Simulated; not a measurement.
Method: DFT PBE, scalar-relativistic, plane waves, PAW, and for the lanthanide a 4f-in-core norm-conserving potential. All cells share a 660 eV cutoff and Γ-centred k meshes spaced at most about 0.3 Å⁻¹ (about 0.25 or finer for metals, 2π included). No spin polarisation.

These are static total energies at zero pressure.

Compare these two cells of Pr₂SbSe₂, each relaxed at this level.

A. Space group P-3m1 (No. 164), trigonal, a = 4.813 Å, c = 7.916 Å. Pr has 4 Se at 2.93–3.09 Å and 3 Sb at 3.39 Å; Sb is surrounded by 6 Pr at 3.39 Å and 6 Se at 4.00 Å; around Se lie 4 Pr at 2.93–3.09 Å, 3 Se at 3.52 Å and 3 Sb at 4.00 Å.

B. Space group P4/mmm (No. 123), tetragonal, a = 3.773 Å, c = 12.387 Å. Around Pr lie 4 Se at 2.97 Å, 4 Sb at 3.64 Å and 4 Pr at 3.77 Å; around Sb lie 8 Pr at 3.64 Å, 2 Se at 3.77 Å and 4 Sb at 3.77 Å; around Se lie 4 Pr at 2.97 Å, 1 Sb at 3.77 Å and 4 Se at 3.77 Å.

Question: Which is lower in energy, and by how much?

Answer: A is lower, by 65 meV/atom. A has space group P-3m1 (No. 164), 31.8 Å³/atom and no gap on its mesh; B has space group P4/mmm (No. 123), 35.3 Å³/atom and no gap. Counting Sb or Se atoms around Pr (for each partner element, those within 1.25 times its shortest distance or 1.15 times the sum of covalent radii, where it is the nearest in units of that sum or under 1.3; a plus sign parts groups by distance over the sum of covalent radii), A has Pr 7 and B has Pr 4+4. Both come from invented guesses.

Weakly bound directions are ill-defined at this level, which has no dispersion term (P4/mmm), and this can change margins and order among such cells. Spin–orbit coupling, which can matter for Sb, is left out. In P-3m1, P4/mmm an odd number of valence electrons (the lanthanide is held trivalent, its 4f shell in the core) allows no gap without spin; another valence of the lanthanide, a larger cell or a magnetic state could open one. Cells relaxed within their symmetry can be saddle points.

The lanthanide is trivalent by construction, without f bands, f moments or other valences.
